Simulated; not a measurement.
How settings move the G0W0 gap of CdBr2 (CdCl2 type)

CdBr2, CdCl2 type, relaxed with r2SCAN+rVV10; one-shot G0W0 without spin-orbit coupling. Calculated for a static, non-magnetic cell.

```cif
data_structure
_symmetry_space_group_name_H-M 'R-3m:H'
_symmetry_Int_Tables_number 166
_cell_length_a 3.9815
_cell_length_b 3.9815
_cell_length_c 18.8511
_cell_angle_alpha 90.000
_cell_angle_beta 90.000
_cell_angle_gamma 120.000
_cell_volume 258.80
loop_
_atom_site_label
_atom_site_type_symbol
_atom_site_symmetry_multiplicity
_atom_site_Wyckoff_symbol
_atom_site_fract_x
_atom_site_fract_y
_atom_site_fract_z
_atom_site_occupancy
Cd1 Cd 3 a 0.00000 0.00000 0.00000 1
Br1 Br 6 c 0.00000 0.00000 0.25027 1
```

Gaps are read over the mesh points alone. G0W0 here is at a finite number of bands, screening cutoff and k mesh, not at the basis limit.

| start | potentials | frequency model | mesh | empty bands | screening cutoff (eV) | Kohn-Sham gap (eV) | G0W0 gap (eV) | rough cost |
| --- | --- | --- | --- | --- | --- | --- | --- | --- |
| r2SCAN | PAW | contour deformation | 4×4×4 | 140 | 80 | 3.48 | 4.69 | 6 core-minutes |
| r2SCAN | PAW | contour deformation | 4×4×4 | 324 | 140 | 3.48 | 4.79 | 17 core-minutes |
| HSE06 | PAW | contour deformation | 4×4×4 | 324 | 140 | 4.07 | 5.06 | 24 core-minutes |
| LDA | PAW | contour deformation | 4×4×4 | 324 | 140 | 2.53 | 4.25 | 15 core-minutes |
| PBE | PAW | contour deformation | 4×4×4 | 324 | 140 | 2.85 | 4.42 | 15 core-minutes |
| r2SCAN | PAW | Godby-Needs pole | 4×4×4 | 324 | 140 | 3.48 | 4.81 | 23 core-minutes |

G0W0 moves the gap on the mesh from 3.48 eV (r2SCAN) to 4.79 eV (T to Γ). Renormalisation factors Z lie between 0.78 and 0.84.

Raising bands and cutoff together moves the gap by +0.10 eV (80 to 140 eV); the last step is still large, so the basis limit isn't reached. Starting from HSE06 (4.07 eV against r2SCAN's 3.48 eV) gives 5.06 eV, +0.27 eV from G0W0@r2SCAN at the same screening cutoff. Starting from LDA (2.53 eV against r2SCAN's 3.48 eV) gives 4.25 eV, -0.54 eV from G0W0@r2SCAN at the same screening cutoff. Starting from PBE (2.85 eV against r2SCAN's 3.48 eV) gives 4.42 eV, -0.37 eV from G0W0@r2SCAN at the same screening cutoff. The Godby-Needs plasmon pole differs from contour deformation by +0.02 eV. r2SCAN runs take a wave cutoff of 500 eV.

With a shallow d shell on the cation, G0W0 converges slowly in bands and cutoff, so these values are in doubt.

Hardware used for the timed runs behind this: 2 threads of Intel Xeon at 2.5 GHz (Skylake/Cascade Lake). The hosts were shared, and the program was a development build.
